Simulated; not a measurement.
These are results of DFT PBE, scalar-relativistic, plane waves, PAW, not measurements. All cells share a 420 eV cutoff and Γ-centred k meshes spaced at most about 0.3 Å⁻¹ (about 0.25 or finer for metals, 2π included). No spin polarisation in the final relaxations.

These are static total energies at zero pressure.

Compare these two cells of LiHg, each relaxed at this level.

A.

```cif
data_structure
_symmetry_space_group_name_H-M 'P6_3/mmc'
_symmetry_Int_Tables_number 194
_cell_length_a 4.6780
_cell_length_b 4.6780
_cell_length_c 5.5002
_cell_angle_alpha 90.000
_cell_angle_beta 90.000
_cell_angle_gamma 120.000
_cell_volume 104.24
loop_
_atom_site_label
_atom_site_type_symbol
_atom_site_symmetry_multiplicity
_atom_site_Wyckoff_symbol
_atom_site_fract_x
_atom_site_fract_y
_atom_site_fract_z
_atom_site_occupancy
Li1 Li 2 c 0.33333 0.66667 0.25000 1
Hg1 Hg 2 d 0.66667 0.33333 0.25000 1
```

B.

```cif
data_structure
_symmetry_space_group_name_H-M 'P6/mmm'
_symmetry_Int_Tables_number 191
_cell_length_a 4.8418
_cell_length_b 4.8418
_cell_length_c 5.6759
_cell_angle_alpha 90.000
_cell_angle_beta 90.000
_cell_angle_gamma 120.000
_cell_volume 115.24
loop_
_atom_site_label
_atom_site_type_symbol
_atom_site_symmetry_multiplicity
_atom_site_Wyckoff_symbol
_atom_site_fract_x
_atom_site_fract_y
_atom_site_fract_z
_atom_site_occupancy
Li1 Li 2 e 0.00000 0.00000 0.22214 1
Hg1 Hg 2 c 0.33333 0.66667 0.00000 1
```

Task: Which form is favoured at zero pressure, and by what margin per atom?

Result: A is lower, by 37 meV/atom. A has space group P6_3/mmc (No. 194), 26.1 Å³/atom and no gap on its mesh; B has space group P6/mmm (No. 191), 28.8 Å³/atom and no gap. Counting all near atoms (those within 1.25 times the shortest distance at each site; a plus sign parts nearer from farther groups), A has Li 5, Hg 5 and B has Li 1+6, Hg 9. The denser one is the lower, and pressure would at first widen the difference. Both come from invented guesses. The part of the Crystallography Open Database at hand lists LiHg in space group No. 221, which no cell shown has.

Spin–orbit coupling, which can matter for Hg, is left out. Cells relaxed within their symmetry can be saddle points.

Time and hardware: of two of the runs behind this (PBE cell relaxation; inputs of 4 atoms), the shorter took 53 s of wall time and the longer 1.7 min, on one thread of Intel Xeon Platinum 8259CL (Skylake/Cascade Lake). Launch command: `dft run input.yaml --threads 1 --pin off --max-ram 2560MiB --backend cpu --events-out ev --progress --plain --runs-dir out`. The hosts were shared, and the program was a development build.
